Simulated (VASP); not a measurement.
# AlFe: energy and pressure at two fixed cells, by functional

AlFe, R3m (no. 160), 2 atoms in the cell.

The cell is changed on purpose: last atom moved by 0.05 Å along a1+a2+a3.

| Functional | Energy of the cell in POSCAR.step1 less that of the cell in POSCAR.step2 (eV/atom) | Pressure on the cell in POSCAR.step2 (GPa) | Gap of the cell in POSCAR.step2 on the mesh (eV) | Moment (μB/cell) | Time (s) |
|---|---|---|---|---|---|
| LDA, Barth-Hedin spin interpolation | 0.0408 | -15.8 | 0.00 | 0.73 | 61 |
| LDA, Vosko-Wilk-Nusair spin interpolation | 0.0406 | -15.8 | 0.00 | 0.74 | 58 |
| PW91, Barth-Hedin spin interpolation | 0.0185 | -5.9 | 0.00 | 0.73 | 85 |
| PW91, Vosko-Wilk-Nusair spin interpolation | 0.0183 | -5.8 | 0.00 | 0.75 | 86 |

Limits: Only one ferromagnetic start was run, so another order may lie lower, and runs that end with different moments don't compare functionals or settings alone.

## Input of the first row

INCAR:
```
PREC     = Accurate       # precision mode
ENCUT    = 520            # plane-wave cutoff, eV
EDIFF    = 1E-7           # SCF threshold, eV
ISMEAR   = 1              # smearing method
SIGMA    = 0.1            # smearing width, eV
LREAL    = False          # projectors in reciprocal space
LASPH    = True           # aspherical terms in the spheres
GGA_COMPAT= False        
ALGO     = Normal         # electronic algorithm
NELM     = 150            # most SCF steps
ISIF     = 2              # what is computed and relaxed
LWAVE    = False          # write WAVECAR
LCHARG   = False          # write CHGCAR
ISPIN    = 2              # spin polarisation
MAGMOM   = 3 0            # initial moments
LORBIT   = 11             # projections on sites
LMAXMIX  = 4              # l up to which the mixer works
GGA      = CA             # functional
VOSKOWN  = 0            
NBANDS   = 16             # bands
KPAR     = 2             
```

KPOINTS:
```
k-points
0
Gamma
  10 10 10
```

POSCAR.step1:
```
AlFe
1.0
    2.9388137551      0.0000000000      0.0000000000
    0.0000000000      2.9388137551      0.0000000000
    0.0000000000      0.0000000000      2.9388137551
Fe Al
1 1
Direct
    0.5000000000      0.5000000000      0.5000000000
    0.0099201100      0.0099201100      0.0099201100
```

POSCAR.step2:
```
AlFe
1.0
    2.9100000000      0.0000000000      0.0000000000
    0.0000000000      2.9100000000      0.0000000000
    0.0000000000      0.0000000000      2.9100000000
Fe Al
1 1
Direct
    0.5000000000      0.5000000000      0.5000000000
    0.0099201100      0.0099201100      0.0099201100
```

Commands (each step's output is kept before the next begins):
```
cat potpaw_LDA.64/Fe/POTCAR potpaw_LDA.64/Al/POTCAR > POTCAR
cp POSCAR.step1 POSCAR
mpirun -np 2 vasp_std > vasp.out
rm WAVECAR CHG
cp POSCAR.step2 POSCAR
mpirun -np 2 vasp_std > vasp.out
```

Changes of the last row against the first:
```
(all steps)
- GGA = CA
- VOSKOWN = 0
+ GGA = 91
+ VOSKOWN = 1
- cat potpaw_LDA.64/Fe/POTCAR potpaw_LDA.64/Al/POTCAR > POTCAR
+ cat potpaw_PBE.64/Fe/POTCAR potpaw_PBE.64/Al/POTCAR > POTCAR
```

VASP 6.6.1 took 61 s on 2 cores (Intel Xeon Platinum 8259CL @ 2.50GHz (Skylake/Cascade Lake)), a shared host.
